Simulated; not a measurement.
## EuP, relaxed from a wurtzite start to space group P6_3/mmc (read at 0.02 Å)

Computed with an electronic-structure code (plane waves, PAW, 420 eV cutoff): PBE, scalar-relativistic, collinear spin, Γ-centred 10×10×6 mesh, 0.05 eV Gaussian smearing; PAW files: the program's generated set soft_2.

```
Eu P
1.0
     4.98832    0.00000    0.00000
    -2.49416    4.32001    0.00000
     0.00000    0.00000    5.78691
Eu P
2 2
Cartesian
  2.4942 1.4400 0.3623
  0.0000 2.8800 3.2557
  2.4942 1.4400 3.2557
  0.0000 2.8800 0.3623
```

The structure was built from a prototype; whether the compound forms in it isn't claimed.

The geometry is fixed. Moments are started on Eu in several ways. Signs follow the order of those atoms. q is the propagation vector of an order in a doubled cell, in units of this cell's reciprocal vectors; doubled cells take an equivalent mesh or are counted from a ferromagnetic run in the same cell, unless said otherwise. Energies count from the first row, the state in which the cell was relaxed.

The starts:
- ferromagnetic
- no spin polarisation
- antiferromagnetic in the cell, signs +-
- antiparallel, q = (0, 0, 1/2), signs ++--
- antiparallel, q = (0, 1/2, 0), signs ++--

Problem. Which start ends lowest?

Solution. Lowest: antiparallel, q = (0, 0, 1/2), signs ++--.

```csv
start,largest typed moment (μB),ΔE (meV/atom),gap on the mesh (eV),P (GPa),final spin moments (μB)
ferromagnetic,6.00*,0.0,metal,0.0,Eu 6.40; P -0.24
no spin polarisation,0.00,3324.4,metal,-3.4,none
"antiferromagnetic in the cell, signs +-",6.00*,4.5,metal,0.2,"Eu 6.44, -6.44"
"antiparallel, q = (0, 0, 1/2), signs ++--",6.00*,-8.0,metal,0.1,"Eu 6.45, -6.45; P -0.14, 0.14"
"antiparallel, q = (0, 1/2, 0), signs ++--",6.00*,-1.3,metal,0.1,"Eu 6.44, -6.44; P -0.15, 0.15"
```

A star marks runs that didn't start from the typed moments alone: the program put its own moment for the open shell in their place.

The program noted a lower state or an instability beside: antiparallel, q = (0, 1/2, 0), signs ++--. The lower rows of the table may be what it saw.

Eu holds between six and seven f electrons here, with holes on the anions, a state that this level describes badly.

The program marks the state without spin polarisation as possibly unstable.

Only orders that fit these small cells were tried, so the real crystal's order may be another.

Without a U the 4f levels of Eu lie too near the Fermi level, so their share of the states there, and what hangs on it, is overstated. Spin–orbit coupling is left out. Site moments are of spin, integrated over atomic spheres. For an f⁶ shell, the formal count of Eu here, Hund's rules give L = S = 3 and J = 0, a non-magnetic ion. Spin-polarised DFT, with or without U, favours a large spin moment instead, a known failure, so moments and magnetic energies here aren't predictions.

The open shells may stand above their lowest state.

Time and hardware: 6 of the runs behind this (inputs of 4 to 8 atoms) needed 44 s to 7.3 min of wall time each (median 78 s), on 2 threads of Arm Neoverse V2. For example: PBE single point (4 runs, 4 to 8 atoms), 44 s to 1.7 min each; PBE cell relaxation (4 atoms), 7.3 min. Launch command: `dft run input.yaml --threads 2 --pin off --max-ram 2662MiB --backend cpu --events-out ev --progress --plain --runs-dir out`. The times give a sense of scale, and aren't a controlled comparison. The hosts were shared, so the times are rough. The program was a development build.
